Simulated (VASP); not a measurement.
# Sb: relaxation with set parts of the cell free, by free to move

Sb, P-1 (no. 2), 2 atoms in the cell. LDA, constrained relaxation; PAW potentials Sb (LDA set).

| Free to move | Volume (Å³/atom) | Pressure in a fresh run at the final cell (GPa) | Pressure printed at the end of the relaxation (GPa) | Ionic steps, all stages | Electronic steps, all stages | Time (s) |
|---|---|---|---|---|---|---|
| atoms | 27.086 | -0.75 | -0.75 | 29 | 155 | 61 |
| atoms, shape and volume | 27.068 | 0.00 | 0.00 | 97 | 458 | 165 |
| atoms and shape at fixed volume | 27.086 | 1.73 | 1.73 | 73 | 384 | 133 |
| atoms and volume | 25.537 | -0.01 | -0.01 | 10 | 58 | 19 |
| atoms and the z components of the lattice | 25.841 | -0.52 | -0.52 | 20 | 106 | 35 |
| atoms and the x and y components of the lattice | 25.686 | -0.15 | -0.15 | 20 | 99 | 33 |
| atoms and the y and z components of the lattice | 27.924 | -0.60 | -0.62 | 93 | 450 | 144 |

Limits: the start was distorted on purpose (random strain, atoms moved at random), so the space group given is the start's and not the crystal's; rows 1, 2, 3, 7: atoms end with another number of neighbours than at the start, so this run may have left the structure it began in.

## Input of the first row

INCAR.step1:
```
SYSTEM = Sb
PREC = Accurate
ENCUT = 250
EDIFF = 1E-6
ISMEAR = 1
SIGMA = 0.1
LREAL = .False.
LASPH = .True.
NELM = 100
ALGO = Normal
LWAVE = .False.
LCHARG = .False.
GGA = CA
IBRION = 2
NSW = 60
ISIF = 2
EDIFFG = -0.01
POTIM = 0.5
ISYM = 0
KPAR = 4
```

INCAR.step3, as INCAR.step1 but for:
```
- IBRION = 2
- NSW = 60
- EDIFFG = -0.01
- POTIM = 0.5
+ NSW = 0
```

KPOINTS:
```
k-points
0
Gamma
  8 8 5
```

POSCAR.step1:
```
Sb
1.0
    3.3661250000     -0.0080770000     -0.0034640000
   -1.6900570000      2.9354500000      0.0166570000
   -0.0056480000      0.0281030000      5.4901030000
Sb
2
Direct
    0.6776840000      0.3326680000      0.7495110000
    0.3223160000      0.6673320000      0.2504890000
```

POSCAR.step3:
```
Sb
1.0
    3.3661250000     -0.0080770000     -0.0034640000
   -1.6900570000      2.9354500000      0.0166570000
   -0.0056480000      0.0281030000      5.4901030000
Sb
2
Direct
    0.0712871307      0.1870398335      0.7491363471
    0.9287128693      0.8129601665      0.2508636529
```

Commands (each step's output is kept before the next begins):
```
cat potpaw_LDA.64/Sb/POTCAR > POTCAR
cp INCAR.step1 INCAR
cp POSCAR.step1 POSCAR
mpirun -np 4 vasp_std > vasp.out
cp CONTCAR POSCAR
mpirun -np 4 vasp_std > vasp.out
cp CONTCAR POSCAR
cp INCAR.step3 INCAR
cp POSCAR.step3 POSCAR
mpirun -np 4 vasp_std > vasp.out
```

Changes of the last row against the first:
```
(steps 1 and 2)
- ISIF = 2
+ ISIF = 3
+ LATTICE_CONSTRAINTS = .FALSE. .TRUE. .TRUE.
```

VASP 6.6.1 took 61 s on 4 cores (AMD EPYC 9R45 (Zen 5)), a shared host.
